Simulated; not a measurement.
Trial structure of SiP2, not yet relaxed:

```cif
data_structure
_symmetry_space_group_name_H-M 'P 1'
_symmetry_Int_Tables_number 1
_cell_length_a 5.0182
_cell_length_b 5.0182
_cell_length_c 8.7549
_cell_angle_alpha 90.000
_cell_angle_beta 90.000
_cell_angle_gamma 120.000
_cell_volume 190.93
loop_
_atom_site_label
_atom_site_type_symbol
_atom_site_fract_x
_atom_site_fract_y
_atom_site_fract_z
_atom_site_occupancy
Si1 Si 0.00000 0.00000 0.83333 1
Si2 Si 0.00000 0.00000 0.50000 1
Si3 Si 0.00000 0.00000 0.16667 1
P1 P 0.29374 0.00000 0.00000 1
P2 P 0.00000 0.29374 0.66667 1
P3 P 0.70626 0.70626 0.33333 1
P4 P 0.00000 0.70626 0.66667 1
P5 P 0.70626 0.00000 0.00000 1
P6 P 0.29374 0.29374 0.33333 1
```

The calculation used DFT PBE, scalar-relativistic, plane waves, PAW. Plane waves to 420 eV, a k mesh through Γ of 6×6×2 on the computed 9-atom cell and Gaussian smearing (0.10 eV); no spin polarisation.

The zero of energy is the elements' standard structures at the same level; no fitted shifts are applied. The references include black phosphorus.

Q: What does a single point on this coarse mesh give?

A: The pressure is 22.3 GPa (the mean over three directions, positive in compression), the largest force is 1.27 eV/Å, and the energy is +0.77 eV/atom against the elements. The shortest distance is 2.07 Å.

Q: Is it a good guess?

A: A rough one: relaxing gains about 0.36 eV/atom (the start's value is from the coarse mesh, so the gain is rough) in 13 ionic steps and ends at +0.40 eV/atom on the finer mesh. The symmetry stays P6_222 (No. 180). The volume per atom grows by 26.3 %, from 21.2 to 26.8 Å³. The shortest distance goes from 2.07 Å (P–P) to 2.25 Å (Si–P). Conventional cell: a = 5.293 Å, c = 9.939 Å. Si is surrounded by 4 P at 2.25 Å; around P lie 2 Si at 2.25 Å and 1 P at 2.26 Å.

The last run used a 12×12×4 mesh (in the run's order of axes) for its 9-atom cell and Gaussian smearing of 0.10 eV. The reference form of P is held partly by dispersion forces, which this level lacks. The relaxation can't lower the symmetry of the start, and the grade says only how near the guess is to its own end. Symmetry constrained the relaxation, so the result can be a saddle point.

Wall-clock times with 9 atoms in the input, where recorded: PBE single point, 12 s; PBE cell relaxation (2 runs), 2 to 5.8 min each. They ran on one thread of Arm Neoverse N1. Launch command: `dft run input.yaml --threads 1 --pin off --max-ram 2560MiB --backend cpu --events-out ev --progress --plain --runs-dir out`. Each time covers all that its run computed. The hosts were shared, and the program was a development build.
